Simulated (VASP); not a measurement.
## VASP inputs for KH (strained zincblende)

INCAR

```
ISIF = 2
EDIFF = 1E-7
NELM = 120
LASPH = .TRUE.
SIGMA = 0.02
ISMEAR = -1
GGA = PE
NSW = 0
IBRION = -1
LWAVE = .FALSE.
LREAL = .FALSE.
ENCUT = 520
LCHARG = .FALSE.
NBANDS = 12
PREC = Accurate
```

KPOINTS

```
KPOINTS created by Atomic Simulation Environment
0
Gamma
8 8 8
0 0 0
```

KPOINTS_OPT

```
special points
6
Reciprocal
0.0000000000 0.0000000000 0.0000000000 1
-0.5000000000 -0.5000000000 0.0000000000 1
-0.3750000000 -0.3750000000 0.2500000000 1
-0.3750000000 0.0000000000 0.3750000000 1
0.0000000000 0.0000000000 0.5000000000 1
-0.5000000000 -0.2500000000 0.2500000000 1
```

POSCAR

```
K  H
 1.0000000000000000
     0.0000000000000000    3.0772219966000001    3.0772219966000001
     3.0772219966000001    0.0000000000000000    3.0772219966000001
     3.0772219966000001    3.0772219966000001    0.0000000000000000
 K   H
   1   1
Cartesian
  0.0000000000000000  0.0000000000000000  0.0000000000000000
  1.5386109983000000  1.5386109983000000  1.5386109983000000
```

VASP ran with the recommended PBE PAW datasets (10 valence electrons in the cell).

Question: Predict the results.

Answer: gap between bands v and c 3.68 eV; least direct gap 3.80 eV; pressure 0.3 GPa.

Band v is the last that the valence electrons fill when counted band by band, and c is the next. Levels in eV from the top of v:

```
point     v−1      v     c   c+1
    Γ  -12.58  -1.54  5.77  7.02
    X  -12.63   0.00  3.80  5.28
    K  -12.62  -0.03  4.28  4.98
    L  -12.60  -0.36  3.68  6.94
    W  -12.63  -0.01  4.44  5.16
```

The PBE single point behind this (2 atoms in its input) took 20 s (wall time) on one MPI rank of Intel Xeon Platinum 8488C. Launch command: `mpirun -np 1 vasp_std`. The host was shared with other jobs.
